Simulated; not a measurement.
Convergence notes, G0W0 on InGaN2 (ordering on zincblende)

InGaN2, ordered on the zincblende lattice (R3m) with 4 atoms a cell, relaxed with r2SCAN; one-shot G0W0 without spin-orbit coupling. No spin polarisation. The prototype was imposed, so other structures may be more stable.

Space group R3m:H (No. 160). a = 3.354 Å, b = 3.354 Å, c = 16.571 Å, α = 90.00°, β = 90.00°, γ = 120.00°
```csv
atom,site,symmetry,x,y,z
Ga,3a,3m,0.6667,0.3333,0.3323
In,3a,3m,0.3333,0.6667,0.1661
N,3a,3m,0.3333,0.6667,0.0351
N,3a,3m,0.6667,0.3333,0.2165
```

Gaps are read over the mesh points alone. G0W0 here is at a finite number of bands, screening cutoff and k mesh, not at the basis limit.

| start | potentials | frequency model | mesh | empty bands | screening cutoff (eV) | Kohn-Sham gap (eV) | G0W0 gap (eV) |
| --- | --- | --- | --- | --- | --- | --- | --- |
| HSE06 | PAW | contour deformation | 6×6×6 | 295 | 180 | 1.25 | 1.46 |
| r2SCAN | PAW | contour deformation | 6×6×6 | 295 | 180 | 0.53 | 0.97 |
| PBE0 | PAW | contour deformation | 6×6×6 | 295 | 180 | 1.89 | 1.66 |

Over the mesh points the HSE06 gap of 1.25 eV becomes a quasiparticle gap of 1.46 eV (direct at Γ), a change of +0.21 eV. Renormalisation factors Z lie between 0.76 and 0.82.

Starting from r2SCAN (0.53 eV against HSE06's 1.25 eV) gives 0.97 eV, -0.49 eV from G0W0@HSE06 at the same screening cutoff. Starting from PBE0 (1.89 eV against HSE06's 1.25 eV) gives 1.66 eV, +0.20 eV from G0W0@HSE06 at the same screening cutoff. r2SCAN runs take a wave cutoff of 500 eV.

The program warns that the k mesh is coarse for exact exchange in some of these runs, so their gaps aren't converged.

With a shallow d shell on the cation, G0W0 converges slowly in bands and cutoff, so these values are in doubt.

Timing: 3 timed runs behind this (inputs of 4 atoms) took 48 s to 1.9 min of wall time each, on one NVIDIA H100 GPU, with 2 threads of AMD EPYC 7R13 (Zen 3). The hosts were shared with other jobs. The program was a development build.
